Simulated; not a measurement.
# Migration: Be started in the widest void in zincblende BeSe, 65 atoms, charge +2

The calculation used an electronic-structure code, DFT, PBEsol, PAW, plane waves.

Command:

```sh
dft run in.yaml --threads 8 --pin off --max-ram 118750MiB --runs-dir r --events-out ev --progress --plain --backend cuda --devices 0, --max-vram 170GiB
```

The input less its lattice and atoms:

```yaml
crystal:
  symmetry: { detect: false }
kpoints:
  mp_grid: { grid: [1, 1, 1], shift: [0.25, 0.25, 0.25] }
hamiltonian:
  xc: pbesol
total_charge: 2
scf:
  occupations: { method: fermi_dirac, width: 0.01 }
neb:
  images: 5
  f_tol: 0.06
  max_iterations: 90
  relax_end_points: true
```

First end, relaxed:

```xyz
65
Lattice="10.2576 0.0000 0.0000 0.0000 10.2576 0.0000 0.0000 0.0000 10.2576" Properties=species:S:1:pos:R:3 pbc="T T T"
Be   10.2401   10.2379   10.2388
Be   10.2439   10.2416    5.1200
Be   10.2434    5.1191   10.2422
Be   10.2503    5.1556    5.1565
Be    5.1213   10.2418   10.2429
Be    5.1571   10.2483    5.1560
Be    5.1577    5.1555   10.2491
Be    5.2114    5.2087    5.2103
Be    2.5245    2.5229   10.2387
Be    2.4928    2.4898    5.1904
Be    2.5645    7.6999   10.2406
Be    2.5319    7.6996    5.1588
Be    7.7015    2.5617   10.2410
Be    7.7016    2.5298    5.1588
Be    7.7017    7.6994   10.2439
Be    7.7088    7.7064    5.1229
Be    2.5255   10.2380    2.5245
Be    2.5643   10.2400    7.7004
Be    2.4913    5.1906    2.4900
Be    2.5324    5.1573    7.7004
Be    7.7015   10.2401    2.5630
Be    7.7017   10.2426    7.7004
Be    7.7015    5.1572    2.5314
Be    7.7088    5.1220    7.7074
Be   10.2393    2.5227    2.5234
Be   10.2421    2.5617    7.7005
Be   10.2419    7.7000    2.5629
Be   10.2453    7.6995    7.7003
Be    5.1910    2.4900    2.4921
Be    5.1599    2.5297    7.7009
Be    5.1602    7.6997    2.5306
Be    5.1244    7.7065    7.7075
Be    3.8524    3.8579    3.8528
Se    1.2686    1.2655    1.2674
Se    1.2567    1.2537    6.4388
Se    1.2559    6.4383    1.2548
Se    1.2749    6.4214    6.4233
Se    6.4396    1.2539    1.2558
Se    6.4240    1.2720    6.4229
Se    6.4244    6.4212    1.2736
Se    6.4520    6.4494    6.4509
Se    3.8424    3.8402    1.3088
Se    3.8534    3.8505    6.3834
Se    3.8492    8.9727    1.2892
Se    3.8510    8.9759    6.4049
Se    8.9752    3.8463    1.2889
Se    8.9787    3.8482    6.4052
Se    8.9762    8.9736    1.2831
Se    8.9805    8.9776    6.4127
Se    3.8425    1.3065    3.8417
Se    3.8490    1.2878    8.9744
Se    3.8533    6.3820    3.8520
Se    3.8512    6.4033    8.9774
Se    8.9754    1.2878    3.8479
Se    8.9762    1.2813    8.9751
Se    8.9786    6.4033    3.8499
Se    8.9804    6.4112    8.9792
Se    1.3096    3.8401    3.8414
Se    1.2900    3.8463    8.9741
Se    1.2903    8.9727    3.8480
Se    1.2845    8.9736    8.9750
Se    6.3842    3.8506    3.8524
Se    6.4063    3.8482    8.9777
Se    6.4061    8.9758    3.8499
Se    6.4139    8.9777    8.9793
```

The last end differs by the jump below and was relaxed too.

Atom 33 (Be) jumps. The converged band:

```tsv
image	path length (Å)	energy (eV)	x of the mover (Å)	y (Å)	z (Å)
0	0.00	0.000	3.852	3.858	3.853
1	0.36	0.036	4.038	4.038	3.658
2	0.71	0.101	4.233	4.231	3.460
3	1.07	0.131	4.431	4.429	3.260
4	1.49	0.051	4.670	4.668	3.018
5	1.92	-0.187	4.906	4.904	2.781
6	2.34	-0.372	5.128	5.126	2.563
```

Highest image (3):

```xyz
65
Lattice="10.2576 0.0000 0.0000 0.0000 10.2576 0.0000 0.0000 0.0000 10.2576" Properties=species:S:1:pos:R:3 pbc="T T T"
Be   10.2439   10.2416   10.2398
Be    0.0034    0.0012    5.1314
Be   10.2408    5.1213   10.2403
Be   10.2446    5.1316    5.1289
Be    5.1236   10.2386   10.2404
Be    5.1339   10.2422    5.1289
Be    5.1802    5.1778   10.2125
Be    5.1827    5.1801    5.3006
Be    2.4609    2.4587   10.2010
Be    2.5620    2.5596    5.1285
Be    2.5695    7.7093   10.2342
Be    2.4714    7.7353    5.2206
Be    7.7116    2.5672   10.2342
Be    7.7374    2.4692    5.2205
Be    7.7110    7.7087   10.2352
Be    7.7168    7.7145    5.1223
Be    2.5564   10.2362    2.5520
Be    2.5534   10.2558    7.6839
Be    2.3978    5.1658    2.5104
Be    2.5609    5.1321    7.7068
Be    7.7062   10.2395    2.5621
Be    7.7022   10.2464    7.6986
Be    7.7398    5.1807    2.5108
Be    7.7091    5.1242    7.7093
Be   10.2385    2.5540    2.5519
Be    0.0004    2.5511    7.6839
Be   10.2417    7.7039    2.5621
Be   10.2487    7.6999    7.6986
Be    5.1681    2.3958    2.5107
Be    5.1344    2.5586    7.7068
Be    5.1832    7.7376    2.5107
Be    5.1265    7.7068    7.7093
Be    4.4308    4.4294    3.2598
Se    1.2585    1.2561    1.2965
Se    1.2928    1.2906    6.4018
Se    1.2510    6.4493    1.2426
Se    1.2649    6.3930    6.4330
Se    6.4516    1.2488    1.2427
Se    6.3952    1.2626    6.4330
Se    6.4321    6.4298    1.2665
Se    6.4601    6.4578    6.4516
Se    3.8495    3.8470    1.2520
Se    3.8526    3.8504    6.4217
Se    3.8489    8.9760    1.2792
Se    3.8507    8.9706    6.4104
Se    8.9783    3.8466    1.2792
Se    8.9729    3.8484    6.4104
Se    8.9789    8.9767    1.2806
Se    8.9883    8.9860    6.4114
Se    3.8450    1.2726    3.8437
Se    3.8480    1.2802    8.9777
Se    3.8596    6.4334    3.8402
Se    3.8496    6.4148    8.9755
Se    8.9717    1.2835    3.8489
Se    8.9837    1.2839    8.9677
Se    8.9817    6.4164    3.8502
Se    8.9821    6.4134    8.9753
Se    1.2750    3.8427    3.8437
Se    1.2825    3.8457    8.9777
Se    1.2857    8.9694    3.8488
Se    1.2862    8.9814    8.9677
Se    6.4355    3.8572    3.8401
Se    6.4171    3.8473    8.9755
Se    6.4187    8.9794    3.8502
Se    6.4157    8.9798    8.9753
```

Task: What are the barriers forward and back?

Result: 0.131 eV forward and 0.503 eV back, at the single k point (¼, ¼, ¼) without its symmetry partners and without charge corrections. The two differ because the ends are different sites or relaxed into different distortions; from the lower end the barrier is the larger one. The one k point singles out an axis, so the ends can be distorted along it and jumps that symmetry makes equal can differ. The highest image climbed; that it is a first-order saddle isn't proved.

Time: 17 s of wall time on one NVIDIA GB200 with 8 processor threads, on a host shared with other runs; peak host memory 2.6 GiB.
